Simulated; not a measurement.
Level of theory: DFT PBE, scalar-relativistic, plane waves, PAW. All cells share a 420 eV cutoff and Γ-centred k meshes spaced at most about 0.3 Å⁻¹ (about 0.25 or finer for metals, 2π included). No spin polarisation.

All energies are static (0 K, no zero-point motion).

Two forms of Rb3YP2 were relaxed alike.

A.

```xyz
6
Lattice="4.4401 0.0000 0.0000 -2.2200 3.8452 0.0000 0.0000 0.0000 16.1587" Properties=species:S:1:pos:R:3 pbc="T T T"
Rb    0.0000    0.0000    8.0793
Rb    0.0000    2.5635   12.7568
Rb    2.2200    1.2817    3.4019
Y     0.0000    0.0000    0.0000
P     0.0000    2.5635    1.3101
P     2.2200    1.2817   14.8486
```

B.

```xyz
12
Lattice="-3.9007 7.6808 3.7341 3.9007 -7.6808 3.7341 3.9007 7.6808 -3.7341" Properties=species:S:1:pos:R:3 pbc="T T T"
Rb    0.0000    7.6808    1.8670
Rb    0.0000    4.0016    1.8670
Rb    0.0000   11.3600    1.8670
Rb    3.9007    0.0000    1.8670
Rb    3.9007   -3.6792    1.8670
Rb    3.9007    3.6792    1.8670
Y     0.0000    0.0000    5.6011
Y     0.0000    0.0000    1.8670
P     2.4687    6.1592    3.7341
P     2.4687    9.2024    0.0000
P     1.4320   -1.5216    3.7341
P     1.4320    1.5216    0.0000
```

Question: Which would you expect to be lower, and how large is the difference?

Answer: B is lower, by 193 meV/atom. A has space group P-3m1 (No. 164), 46.0 Å³/atom and no gap on its mesh; B has space group Ibam (No. 72), 37.3 Å³/atom and a gap of 0.98 eV. Counting P atoms around Rb and Y (those within 1.25 times the shortest such distance or 1.15 times the sum of covalent radii, 1.27 where that leaves under three; a plus sign parts nearer from farther groups; the shortest distance is added where it exceeds 1.18 times the sum of covalent radii; a slash parts the counts of unlike sites), A has Rb 3/6 from 7.2 Å, Y 6 and B has Rb 2+2/4, Y 4. The denser one is the lower, and pressure would at first widen the difference. Both come from invented guesses.

Kohn–Sham gaps at this level usually fall short of measured ones. Cells relaxed within their symmetry can be saddle points.
